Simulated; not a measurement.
The guess for ZnSnN₂ was proposed by analogy with related compounds (P-4m2, No. 115). Its size is a guess.

```
CELL_PARAMETERS angstrom
3.39000 0.00000 0.00000
0.00000 3.39000 0.00000
0.00000 0.00000 4.80000
ATOMIC_POSITIONS crystal
Zn 0.00000 0.00000 0.00000
Sn 0.50000 0.50000 0.50000
N 0.00000 0.50000 0.26000
N 0.50000 0.00000 0.74000
```

The calculation used an electronic-structure code, DFT PBE, scalar-relativistic, plane waves, PAW. Cutoff 420 eV, Gaussian smearing, Γ-centred meshes. Cell and atoms relax first on a coarse mesh, the cell is then made exact in the group found at 0.06 to 0.08 Å, and last on a converged mesh; the steps can't lower the symmetry of their start. No spin polarisation.

A guess keeps its type if space group and coordination stay and the shape of the cell changes little (axis ratios within about 15 %, angles within 6°); the volume may change.

Q: Will the relaxed cell still be of the starting type?

A: It keeps its type. The symmetry stays P-4m2 (No. 115). The volume per atom grows by 0.6 %, from 13.8 to 13.9 Å³. The shortest distance goes from 2.05 Å (Sn–N) to 2.07 Å (Zn–N). The ratio c/a of the conventional cell changes by a factor of 0.99. Counting neighbours within 15 % of an atom's shortest distance, the start has N 4, Sn 4, Zn 4 and the end N 4, Sn 4, Zn 4.

The last run used a 10×10×8 mesh (in the run's order of axes) for its 4-atom cell and Gaussian smearing of 0.10 eV. Symmetry constrained the relaxation, so the result can be a saddle point.

Cost: of two of the runs behind this (PBE cell relaxation; inputs of 4 atoms), the shorter needed 13 s of wall time and the longer 57 s, on one thread of Intel Xeon Platinum 8259CL (Skylake/Cascade Lake). Launch command: `dft run input.yaml --threads 1 --pin off --max-ram 2560MiB --backend cpu --events-out ev --progress --plain --runs-dir out`. The hosts were shared, and the program was a development build.
